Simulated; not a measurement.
Runs of the program on CoTe2. It takes space group P-3m1 (No. 164, trigonal). The conventional cell has a = 3.849 Å, b = 3.849 Å, c = 6.209 Å, α = 90.00°, β = 90.00°, γ = 120.00°. Around Co (site symmetry -3m) lie 6 Te at 2.72 Å. Te (site symmetry 3m) is surrounded by 3 Co at 2.72 Å. Measurements of this composition are mostly on another form, of space group No. 58.

```tsv
level	spin	U	cutoff (eV)	gap on the mesh (eV)	pressure (GPa)	moment (μB)	largest force (eV/Å)
r2SCAN+U	off	Co d U = 8 eV	500	none	(a)	-	1.39
r2SCAN+U	collinear, random start	Co d U = 6 eV	500	none	1.5	1.46	0.07
PBEsol+U	collinear, ferromagnetic start	Co d U = 3 eV	420	none	-6.6	1.68	0.76
PBEsol+U	collinear, random start	Co d U = 3 eV	420	none	-6.6	1.68	0.76
r2SCAN+U	collinear, ferromagnetic start	Co d U = 6 eV	500	none	1.5	1.46	0.07
```

Alike in all rows: task single point; potentials or basis built-in PAW; cell as given; k mesh 6 × 6 × 3; smearing gaussian 0.05 eV.

Fill in the values left out.

(a) -7.6.

Caveats: the PAW data sets come from PBE, with cores solved anew for the run's functional, which leaves a small shift of forces and pressure; the U is typed as a test and isn't derived for this compound; the magnetic or orbital state may not be the lowest (some runs); a cell with one magnetic atom can't hold antiferromagnetic order, which such compounds often take (some runs); this functional lacks dispersion, which binds the layers, so the pressure and a relaxed spacing across them are unreliable (some runs); U without spin polarisation on a metal has little footing (some runs); forces of over 1 eV/Å show positions far from the minimum, so gaps and moduli don't describe the material at rest (some runs).

A k mesh can miss the band edges, and the runs leave out spin-orbit coupling on Te.

A gap of «none» marks a metal or a gap under the smearing width.

Wall time of the runs with 3 atoms in the input: PBEsol+U single point (2 runs), 43 to 49 s each; r2SCAN+U single point (3 runs), 6.5 s to 1.8 min each. They ran on 2 threads of Arm Neoverse V1. Launch command: `dft run input.yaml --threads 2 --pin off --max-ram 5632MiB --backend cpu --events-out ev --progress --plain --runs-dir out`. The times give a sense of scale, and aren't a controlled comparison. The hosts were shared with other jobs. The program was a development build.
